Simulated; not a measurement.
**Elastic constants of BeSn3: input and output**

All numbers below come from DFT PBE, scalar-relativistic, plane waves, PAW.

It can be run as:
```bash
dft run input.yaml --threads 1 --pin off --backend cpu --events-out ev --progress --plain --runs-dir out  # memory cap (--max-ram) not shown
```

Input (bare energies are in eV):
```yaml
crystal:
  lattice:
    - [4.5699492037, 0.0, 0.0]
    - [0.0, 4.5699492037, 0.0]
    - [0.0, 0.0, 4.5699492037]
  atoms:
    - { symbol: Be, position: [0.0, 0.0, 0.0] }
    - { symbol: Sn, position: [0.0, 0.5, 0.5] }
    - { symbol: Sn, position: [0.5, 0.0, 0.5] }
    - { symbol: Sn, position: [0.5, 0.5, 0.0] }
basis:
  ecutwfc: 420
kpoints:
  mp_grid: { grid: [10, 10, 10] }
hamiltonian:
  xc: pbe
scf:
  occupations: { method: fermi_dirac, width: 0.15 }
output:
  forces: true
  stress: true
  eigenvalues: true
elastic:
  mode: clamped_ion
  amplitude: 0.005
```

From the output:
```
--- Elastic constants: 2 strain directions × 4 members + reference (group order 48) ---
  dense FFT box of the reference and of every strained cell: 32×32×32
  strains applied: 11, 23; error gains: componentwise 1.00 (the most a stress slope's error grows in a printed constant), spectral 1.73 (1 for all six strains in a standard setting)
  C = ∂σ_k/∂η_j (tension-positive GPa; Voigt order 11 22 33 23 13 12):
        50.962     51.463     51.463     -0.000     -0.000     -0.000
        51.463     50.962     51.463     -0.000     -0.000     -0.000
        51.463     51.463     50.962     -0.000     -0.000     -0.000
         0.000     -0.000     -0.000     15.228      0.000      0.000
         0.000      0.000     -0.000     -0.000     15.228      0.000
         0.000     -0.000      0.000      0.000      0.000     15.228
  reference stress σ⁰ (GPa):      0.000      0.000      0.000     -0.000     -0.000     -0.000
  C* (energy form; C + prestress term) asymmetry max|C*_kj − C*_jk| = 3.553e-14 GPa — a small one proves nothing (zero by symmetry where the batch's group is 432, −43m or m−3m); a large one is finite-difference/SCF noise where every solve ...
  moduli (Voigt/Reuss/Hill, GPa): K = 51.30/51.30/51.30   G = 9.04/-0.64/4.20   E = 12.26   ν = 0.460
  mechanically stable: NO (min eigenvalue of sym C = -0.50 GPa)
  strain η (Voigt 11):  stress-route row diagonal C_11 = 50.96 GPa, energy-path curvature d²(F+E_count+ΔE)/dδ²/Ω₀ = 50.96 GPa
    cells at ±δ against ±2δ: C21 51.47 and 51.50 GPa, apart by 0.05 % of the column's largest entry
         δ    σ_11 (GPa) F (eV) n_scf n_hpsi n_pw
    -1.000e-2      -0.5277      -18163.5198368      10   85037   1863
    -5.000e-3      -0.2592      -18163.5210025       5   55774   1872
     5.000e-3       0.2504      -18163.5210149       5   59123   1894
     1.000e-2       0.4916      -18163.5199078       8   62633   1904
  strain η (Voigt 23):  stress-route row diagonal C_44 = 15.23 GPa, energy-path curvature d²(F+E_count+ΔE)/dδ²/Ω₀ = 15.23 GPa
    cells at ±δ against ±2δ: C44 15.20 and 15.13 GPa, apart by 0.47 % of the column's largest entry
         δ    σ_23 (GPa) F (eV) n_scf n_hpsi n_pw
    -1.000e-2      -0.1513      -18163.5209387       8  104150   1879
    -5.000e-3      -0.0760      -18163.5212756       4   83612   1881
     5.000e-3       0.0760      -18163.5212756       4   78718   1881
     1.000e-2       0.1513      -18163.5209387       7   91712   1879
```

The cell was built by swapping an element in a database structure (itself possibly hypothetical) and relaxing; it need not be the stable form of this composition. In a metal, frequencies and elastic constants depend on the k mesh and the smearing, soft modes and shear constants most.

As the tensor has a negative eigenvalue, the Reuss and Hill moduli of a polycrystal, and E and ν formed from them, have no physical meaning here.

The least eigenvalue is -0.5 GPa; in a metal on this mesh the verdict on stability isn't firm within about 20 GPa or a tenth of the bulk modulus.

Every atom sits on an inversion centre, so no strain shifts the atoms against each other, and clamped-ion and relaxed constants are the same.

Run time: the PBE elastic-constant run behind this (4 atoms in its input) took 99 s of wall time on one thread (processor not recorded). The program was a development build.
